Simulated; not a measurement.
**Structure optimisation: zirconium, dhcp**

Theory: DFT, LDA (PW92), plane waves (420 eV) with PAW, scalar-relativistic. (PAW data from PBE, frozen cores regenerated.)

k-point mesh 11×11×3, Fermi-Dirac smearing 0.1 eV, no spin polarisation. Cell and atoms relax.

Starting structure:

```
Zr
1.0
     3.20506    0.00000    0.00000
    -1.60253    2.77567    0.00000
     0.00000    0.00000   10.46774
Zr
4
Direct
  0.00000 0.00000 0.00000
  0.00000 0.00000 0.50000
  0.33333 0.66667 0.25000
  0.66667 0.33333 0.75000
```

Task: What cell does the relaxation end in?

Result: P6_3/mmc with a = 3.127 Å, c = 10.277 Å (c/a = 3.287); 21.75 Å³ per atom against 23.28 at the start (-6.6 %).

Task: How much energy does the relaxation gain?

Result: 30.5 meV per atom.

Path of the relaxation (the plane waves are chosen anew near the end, which can shift the energy a little):

| step | E − E(final) (meV/atom) | V (Å³/atom) | P (GPa) | max force (eV/Å) |
| --- | --- | --- | --- | --- |
| 0 | 30.47 | 23.281 | -6.09 | 0.000 |
| 1 | 0.18 | 21.886 | -0.59 | 0.000 |
| 2 | -0.11 | 21.743 | 0.05 | 0.000 |
| 3 | -0.12 | 21.748 | 0.02 | 0.000 |
| 4 | -0.13 | 21.750 | 0.00 | 0.000 |
| 5 | 0.00 | 21.750 | -0.01 | 0.000 |

Cost: the run behind this (4 atoms in its input) took 15 s (wall time) on 2 threads (processor not recorded). The program was a development build.
